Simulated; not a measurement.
An input:

```yaml
crystal:
  lattice:
    - [14.0, 0.0, 0.0]
    - [0.0, 14.4, 0.0]
    - [0.0, 0.0, 14.8]
  atoms:
    - { symbol: Mn, position: [0.5, 0.5, 0.5], spin: 7.0 }
  symmetry: { detect: false, time_reversal: true }
hamiltonian:
  xc: rpbe
  pseudopotentials:
    kind: paw
    paw:
      Mn: "pseudopotentials/Mn.paw"
basis:
  ecutwfc: 420
  fft_grid_basis: typed
kpoints:
  mp_grid: { grid: [1, 1, 1], shift: [0, 0, 0] }
magnetization:
  spin_polarized: true
scf:
  occupations: { method: fermi_dirac, width: 0.01 }
```

Output

```
Warning: where an SCF of this run starts from atoms to list the orders of its open shells, Mn (site 0, from 0) starts with 5.00 μB on its 3d shell, in the place of the 7.00 μB that the deck gives it: its open shells can hold no more by Hund's first rule. To start from spheres of the given moment, type scf.initial_density.shell_occupations: []
Engine: dft, aarch64-unknown-linux-gnu
Pseudopotentials: kind: paw
Pseudopotential: Mn, paw, valence charge 15, recommended cutoff 420 eV (normal) 
Functional definition: RPBE
  parameter kappa = 0.804
  parameter beta = 0.06672455060314922
  exchange = rpbe_x(kappa = kappa, mu = beta*pi^2/3)
  correlation = pbe_c(beta = beta)
Crystal: 1 atoms, lattice volume = 2983.680 Å³
Basis set: ecut = 420 eV, 58327 PW (Γ)
Bands: 15, of which v1, the nominal top of the filled ones, is band 8 counted from 1 (7 counted from 0)
Symmetry: 1 space group operations
k-points: 1
Non-local potential: Mn, projectors of the file, l = 0: 3, l = 1: 2, l = 2: 3, l = 3: 1
PAW form: soft (Blöchl's): semilocal exchange-correlation on the pseudo side does not see the compensation charge
PAW frozen core: Mn, regenerated for the run's functional, and the local potential with it (the file was generated under x = pbe(κ = 0.804, μ = 0.2195149727645171), c = pbe(β = 0.06672455060314922))
PAW one-centre angular grid: Mn, 590 points (default); XC on 64 Gauss nodes
Initial density: superposition of atomic densities (neutral atoms: chi_scale 0, normalization atom)
Starting moments: Σ|m| = 7 μB on 1 of 1 site
Initial wavefunctions: pseudopotential atomic-orbital guess
Functional: x = rpbe, c = pbe(β = 0.06672455060314922)
iter 1 solved again at ethr=8.72e-4 eV; its pass at ethr=3.10e-3 eV (dr2=1.31e-1 eV) is discarded
SCF iter   1: F=—  HF=-3900.296506 eV  |F-HF|=—  |Δ(HF+E_count)|=         —  Δρ=2.74e-3 (↑2.74e-3 ↓3.51e-4)  dr2=1.34e-1  dr2_m=6.02e-2  M=5.000 μB ∫|m|=5.094 μB  β_m=0.30  ethr=8.72e-4  ⟨swp⟩=1.0  Hψ=285  notcnv=0
Mixer restart at iter 1: flushing history
spin=Collinear: Resta preconditioning applied to the charge; magnetization (m = ρ↑ − ρ↓) channel mixes plain (no charge-response kernel on spin).
SCF iter   2: F=—  HF=-3900.232048 eV  |F-HF|=—  |Δ(HF+E_count)|=   6.45e-2  Δρ=1.01e-3 (↑1.01e-3 ↓3.95e-4)  dr2=1.22e-2  dr2_m=1.25e-2  M=5.000 μB ∫|m|=5.091 μB  β_m=0.38  ethr=8.72e-4  ⟨swp⟩=3.0  Hψ=64  notcnv=0
SCF iter   3: F=—  HF=-3900.230693 eV  |F-HF|=—  |Δ(HF+E_count)|=   1.35e-3  Δρ=2.86e-4 (↑2.86e-4 ↓2.45e-4)  dr2=7.22e-4  dr2_m=1.76e-3  M=5.000 μB ∫|m|=5.093 μB  β_m=0.60  ethr=8.16e-5  ⟨swp⟩=3.5  Hψ=74  notcnv=0  defer=1
SCF iter   4: F=—  HF=-3900.232394 eV  |F-HF|=—  |Δ(HF+E_count)|=   1.70e-3  Δρ=8.37e-6 (↑5.67e-6 ↓8.37e-6)  dr2=8.97e-7  dr2_m=1.11e-6  M=5.000 μB ∫|m|=5.097 μB  β_m=0.65  ethr=4.82e-6  ⟨swp⟩=4.5  Hψ=68  notcnv=0  defer=1
SCF iter   5: F=—  HF=-3900.232405 eV  |F-HF|=—  |Δ(HF+E_count)|=   1.18e-5  Δρ=3.37e-6 (↑3.37e-6 ↓3.32e-6)  dr2=3.61e-7  dr2_m=2.13e-7  M=5.000 μB ∫|m|=5.097 μB  β_m=0.82  ethr=5.98e-9  ⟨swp⟩=2.5  Hψ=45  notcnv=0  defer=1
SCF iter   6: F=—  HF=-3900.232408 eV  |F-HF|=—  |Δ(HF+E_count)|=   2.44e-6  Δρ=2.32e-7 (↑1.90e-7 ↓2.32e-7)  dr2=9.49e-9  dr2_m=4.51e-10  M=5.000 μB ∫|m|=5.098 μB  β_m=0.78  ethr=2.41e-9  ⟨swp⟩=2.5  Hψ=41  notcnv=0  defer=1
SCF iter   7: F=-3900.232408 eV  HF=-3900.232408 eV  |F-HF|=1.00e-9  |Δ(HF+E_count)|=   2.52e-9  Δρ=1.32e-7 (↑1.32e-7 ↓1.10e-7)  dr2=2.26e-9  dr2_m=1.95e-10  M=5.000 μB ∫|m|=5.098 μB  ethr=6.33e-11  ⟨swp⟩=1.0  Hψ=78  notcnv=0
SCF 1 converged in 7 iterations: F = -3900.232408 eV  dr2 = 2.26e-9
iteration 7: the least curvature of the free energy that was read at this close is 0.183 (0.371 in the run's own bands): not negative
SCF converged after 7 iterations
Magnetization: 5.0000 μB (10.0000 up, 5.0000 down)
Absolute magnetization: 5.0978 μB (∫|ρ↑−ρ↓|, with the PAW one-centre terms)
Spin contamination: 0.0138 ħ² per cell (⟨S²⟩ above its minimum at these occupations)
Per-site moments (μB) at R_I (Å): [(5.0000794063422624, 5.775)]
Free energy (F): -3900.232408 eV
Harris-Foulkes:  -3900.232408 eV  (|F-HF|=1.00e-9)
Internal energy: -3900.232408 eV  (E = F + TS)
E sigma→0 (E₀):  -3900.232408 eV
Fermi energy:    -3.921406 eV
--- Per-component energies (eV) ---
  E_band       = -539.883184
  E_kinetic    = 288.257361
  E_local      = -4771.249182  (includes V_loc(G=0)·N_el)
  E_nonlocal   = 252.964062
  E_hartree    = 2065.599617
  E_xc         = -106.586891
  E_vxc        = -135.198388  (∫ρ·V_xc dr)
  E_paw        = -1310.147873  (= ΣΔE_a)
  E_vpaw       = -305.856885  (= ΣTr[D̂ρ^β])
  E_aug_tail   = -0.000009  (compensation charges beyond the density's cutoff)
  E_ewald      = -319.019804
  E_core_change = -0.049688  (= ΣΔE_core)
  E_smearing   = -0.000000  (= −TS)
  E_closure    = 0.000000  (closes the sum)
  Σ components = -3900.232408   (vs F -3900.232408, Δ=0.00e0)
--- Band table (eV) ---
  k-point 0 ↑: bands = ["-87.3303", "-55.9792", "-55.9792", "-55.9792", "-8.0222", "-8.0222", "-8.0222", "-8.0221", "-8.0221", "-5.3307", "-1.4154", "-1.4149", "-1.4141", "-0.1207", "0.5824"]
  k-point 0 ↓: bands = ["-82.1856", "-50.8971", "-50.8971", "-50.8971", "-4.2969", "-3.5298", "-3.5298", "-3.5298", "-3.5298", "-3.5298", "-1.0784", "-1.0770", "-1.0753", "-0.1573", "0.5083"]
```

Command:

```sh
dft run input.yaml --threads 4 --pin off --max-ram 8192MiB --backend cpu --events-out ev --progress --plain --runs-dir out
```

On 4 threads of Arm Neoverse V1 (shared host) this took about 13 s of wall time and 48 s of CPU time, with 1.6 GiB at the peak.
